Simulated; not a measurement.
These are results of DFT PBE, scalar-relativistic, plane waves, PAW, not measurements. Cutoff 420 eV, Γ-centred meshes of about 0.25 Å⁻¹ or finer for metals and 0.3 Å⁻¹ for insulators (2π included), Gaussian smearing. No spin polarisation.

Temperature and zero-point effects are left out.

Two forms of SnBi2O4 were relaxed alike.

A. Space group Pbam (No. 55), orthorhombic, a = 6.724 Å, b = 9.875 Å, c = 3.267 Å. Sn has 6 O at 2.09–2.15 Å; Bi has 6 O at 2.40–2.76 Å; around O on its first site lie 1 Sn at 2.09 Å, 2 Bi at 2.51 Å and 2 Bi at 2.76 Å; around O on its second site lie 2 Sn at 2.15 Å, 1 Bi at 2.40 Å and 1 Bi at 2.64 Å.

B. Space group R-3m (No. 166), trigonal, a = 3.651 Å, c = 34.453 Å. Around Sn lie 6 O at 2.55 Å; Bi has 3 O at 2.29 Å and 3 O at 2.67 Å; O on its first site is surrounded by 3 Bi at 2.29 Å; O on its second site is surrounded by 3 Sn at 2.55 Å and 3 Bi at 2.67 Å.

Question: Which form is favoured at zero pressure, and by what margin per atom?

Answer: A is lower, by 124 meV/atom. A has space group Pbam (No. 55), 15.5 Å³/atom and no gap on its mesh; B has space group R-3m (No. 166), 18.9 Å³/atom and no gap. Counting O atoms around Bi and Sn (those within 1.25 times the shortest such distance or 1.15 times the sum of covalent radii; a plus sign parts nearer from farther groups; the shortest distance is added where it is long for a bond), A has Sn 6, Bi 6 and B has Sn 6 from 2.6 Å, Bi 3+3. Both come from trial cells of a structure search.

Weakly bound directions are ill-defined at this level, which has no dispersion term (R-3m), and this can change margins and order among such cells. Spin–orbit coupling, which can matter for Bi, is left out. The zero gap of Pbam, R-3m may come from the functional, which often closes small gaps. Cells relaxed within their symmetry can be saddle points.

Of two of the runs behind this (PBE cell relaxation; inputs of 7 to 14 atoms), the shorter needed 32 min of wall time and the longer 34 min, on one thread of Intel Xeon at 2.5 GHz (Skylake/Cascade Lake). Launch command: `dft run input.yaml --threads 1 --pin off --max-ram 2560MiB --backend cpu --events-out ev --progress --plain --runs-dir out`. The hosts were shared, so the times are rough. The program was a development build.
